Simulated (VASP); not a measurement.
# LiF: parallel tempering

LiF, Fm-3m (no. 225), 8 atoms in the cell. PBE, parallel tempering; PAW potentials F, Li (PBE set).

Ensemble: parallel tempering; Temperatures (K): 300, 330, 363, 399; Steps between swap attempts: 5.

## Input

01/INCAR:
```
GGA = PE
PREC = Normal
ENCUT = 400
EDIFF = 1e-05
NELMIN = 4
NELM = 60
ALGO = Normal
LREAL = Auto
LASPH = .TRUE.
ISMEAR = 0
SIGMA = 0.05
ISYM = 0
LWAVE = .FALSE.
LCHARG = .FALSE.
IBRION = 0
NSW = 400
POTIM = 1.0
ISIF = 2
RANDOM_SEED = 833772 0 0
MDALGO = 3
LANGEVIN_GAMMA = 10 10
IMAGES = 4
LTEMPER = .TRUE.
NTEMPER = 5
TEBEG = 300
TEEND = 300
```

02/INCAR:
```
GGA = PE
PREC = Normal
ENCUT = 400
EDIFF = 1e-05
NELMIN = 4
NELM = 60
ALGO = Normal
LREAL = Auto
LASPH = .TRUE.
ISMEAR = 0
SIGMA = 0.05
ISYM = 0
LWAVE = .FALSE.
LCHARG = .FALSE.
IBRION = 0
NSW = 400
POTIM = 1.0
ISIF = 2
RANDOM_SEED = 833773 0 0
MDALGO = 3
LANGEVIN_GAMMA = 10 10
IMAGES = 4
LTEMPER = .TRUE.
NTEMPER = 5
TEBEG = 330
TEEND = 330
```

03/INCAR:
```
GGA = PE
PREC = Normal
ENCUT = 400
EDIFF = 1e-05
NELMIN = 4
NELM = 60
ALGO = Normal
LREAL = Auto
LASPH = .TRUE.
ISMEAR = 0
SIGMA = 0.05
ISYM = 0
LWAVE = .FALSE.
LCHARG = .FALSE.
IBRION = 0
NSW = 400
POTIM = 1.0
ISIF = 2
RANDOM_SEED = 833774 0 0
MDALGO = 3
LANGEVIN_GAMMA = 10 10
IMAGES = 4
LTEMPER = .TRUE.
NTEMPER = 5
TEBEG = 363
TEEND = 363
```

04/INCAR:
```
GGA = PE
PREC = Normal
ENCUT = 400
EDIFF = 1e-05
NELMIN = 4
NELM = 60
ALGO = Normal
LREAL = Auto
LASPH = .TRUE.
ISMEAR = 0
SIGMA = 0.05
ISYM = 0
LWAVE = .FALSE.
LCHARG = .FALSE.
IBRION = 0
NSW = 400
POTIM = 1.0
ISIF = 2
RANDOM_SEED = 833775 0 0
MDALGO = 3
LANGEVIN_GAMMA = 10 10
IMAGES = 4
LTEMPER = .TRUE.
NTEMPER = 5
TEBEG = 399
TEEND = 399
```

INCAR:
```
ALGO = Normal
EDIFF = 1E-5
ENCUT = 400
GGA = PE
IBRION = 0
IMAGES = 4
ISIF = 2
ISMEAR = 0
ISYM = 0
LANGEVIN_GAMMA = 10 10
LASPH = T
LCHARG = F
LREAL = Auto
LTEMPER = T
LWAVE = F
MDALGO = 3
NELM = 60
NELMIN = 4
NSW = 400
NTEMPER = 5
POTIM = 1.0
PREC = Normal
RANDOM_SEED = 833772 0 0
SIGMA = 0.05
TEBEG = 300
TEEND = 300
```

KPOINTS:
```
k-points
0
Monkhorst-Pack
  2 2 2
```

01/POSCAR:
```
LiF
1.0
    4.0280000000      0.0000000000      0.0000000000
    0.0000000000      4.0280000000      0.0000000000
    0.0000000000      0.0000000000      4.0280000000
F Li
4 4
Direct
    0.5000000000      0.0000000000      0.0000000000
    0.5000000000      0.5000000000      0.5000000000
    0.0000000000      0.0000000000      0.5000000000
    0.0000000000      0.5000000000      0.0000000000
    0.0000000000      0.0000000000      0.0000000000
    0.0000000000      0.5000000000      0.5000000000
    0.5000000000      0.0000000000      0.5000000000
    0.5000000000      0.5000000000      0.0000000000
```

02/POSCAR:
```
LiF
1.0
    4.0280000000      0.0000000000      0.0000000000
    0.0000000000      4.0280000000      0.0000000000
    0.0000000000      0.0000000000      4.0280000000
F Li
4 4
Direct
    0.5000000000      0.0000000000      0.0000000000
    0.5000000000      0.5000000000      0.5000000000
    0.0000000000      0.0000000000      0.5000000000
    0.0000000000      0.5000000000      0.0000000000
    0.0000000000      0.0000000000      0.0000000000
    0.0000000000      0.5000000000      0.5000000000
    0.5000000000      0.0000000000      0.5000000000
    0.5000000000      0.5000000000      0.0000000000
```

03/POSCAR:
```
LiF
1.0
    4.0280000000      0.0000000000      0.0000000000
    0.0000000000      4.0280000000      0.0000000000
    0.0000000000      0.0000000000      4.0280000000
F Li
4 4
Direct
    0.5000000000      0.0000000000      0.0000000000
    0.5000000000      0.5000000000      0.5000000000
    0.0000000000      0.0000000000      0.5000000000
    0.0000000000      0.5000000000      0.0000000000
    0.0000000000      0.0000000000      0.0000000000
    0.0000000000      0.5000000000      0.5000000000
    0.5000000000      0.0000000000      0.5000000000
    0.5000000000      0.5000000000      0.0000000000
```

04/POSCAR:
```
LiF
1.0
    4.0280000000      0.0000000000      0.0000000000
    0.0000000000      4.0280000000      0.0000000000
    0.0000000000      0.0000000000      4.0280000000
F Li
4 4
Direct
    0.5000000000      0.0000000000      0.0000000000
    0.5000000000      0.5000000000      0.5000000000
    0.0000000000      0.0000000000      0.5000000000
    0.0000000000      0.5000000000      0.0000000000
    0.0000000000      0.0000000000      0.0000000000
    0.0000000000      0.5000000000      0.5000000000
    0.5000000000      0.0000000000      0.5000000000
    0.5000000000      0.5000000000      0.0000000000
```

Commands:
```
cat potpaw_PBE.64/F/POTCAR potpaw_PBE.64/Li/POTCAR > POTCAR
mpirun -np 4 vasp_std > vasp.out
```

## Result

Mean potential energy by target temperature, over all images (they swap their temperatures):

| Target temperature (K) | Mean potential energy (eV/atom) |
|---|---|
| 300 | -4.7896 |
| 330 | -4.7837 |
| 363 | -4.7797 |
| 399 | -4.7762 |

01/OSZICAR:
```
N       E                     dE             d eps       ncg     rms          rms(c)
DAV:   1     0.131627293144E+03    0.13163E+03   -0.15726E+04   192   0.115E+03
DAV:   2    -0.345907080601E+02   -0.16622E+03   -0.16260E+03   217   0.278E+02
DAV:   3    -0.403352302147E+02   -0.57445E+01   -0.57332E+01   198   0.533E+01
DAV:   4    -0.403612455414E+02   -0.26015E-01   -0.26011E-01   193   0.396E+00
DAV:   5    -0.403613764521E+02   -0.13091E-03   -0.13091E-03   188   0.277E-01    0.834E+00
DAV:   6    -0.385317119869E+02    0.18297E+01   -0.73781E+00   188   0.197E+01    0.287E+00
DAV:   7    -0.385515054473E+02   -0.19793E-01   -0.67608E-02   168   0.210E+00    0.176E+00
DAV:   8    -0.385800393904E+02   -0.28534E-01   -0.48818E-02   168   0.235E+00    0.141E-01
DAV:   9    -0.385809027835E+02   -0.86339E-03   -0.23432E-03   208   0.343E-01    0.656E-02
DAV:  10    -0.385809846908E+02   -0.81907E-04   -0.22072E-04   168   0.123E-01    0.849E-03
DAV:  11    -0.385809850092E+02   -0.31840E-06   -0.10407E-05   104   0.266E-02
      1 T=   308. E= -.38262084E+02 F= -.38580985E+02 E0= -.38580985E+02  EK= 0.31890E+00 SP= 0.00E+00 SK= 0.00E+00
[... left out ...]
    371 T=   367. E= -.37965588E+02 F= -.38345504E+02 E0= -.38345504E+02  EK= 0.37992E+00 SP= 0.00E+00 SK= 0.00E+00
    399 T=   379. E= -.37727116E+02 F= -.38119465E+02 E0= -.38119465E+02  EK= 0.39235E+00 SP= 0.00E+00 SK= 0.00E+00
[... last step whole ...]
       N       E                     dE             d eps       ncg     rms          rms(c)
DAV:   1    -0.381105017553E+02    0.89727E-02   -0.17496E-02   168   0.304E+00    0.476E-02
DAV:   2    -0.381113336341E+02   -0.83188E-03   -0.85551E-03   168   0.736E-01    0.303E-02
DAV:   3    -0.381113234706E+02    0.10163E-04   -0.21172E-05   168   0.423E-02    0.207E-02
DAV:   4    -0.381113148750E+02    0.85956E-05   -0.11411E-05   134   0.368E-02
    400 T=   373. E= -.37725462E+02 F= -.38111315E+02 E0= -.38111315E+02  EK= 0.38585E+00 SP= 0.00E+00 SK= 0.00E+00
```

Limits: 400 fs of 8 atoms are too short for converged averages; the cell is only 4.0 Å across, so each atom moves in step with near copies of itself.

VASP 6.6.1 took 447 s on 4 cores (Intel Xeon 6975P-C (Granite Rapids)), a shared host.
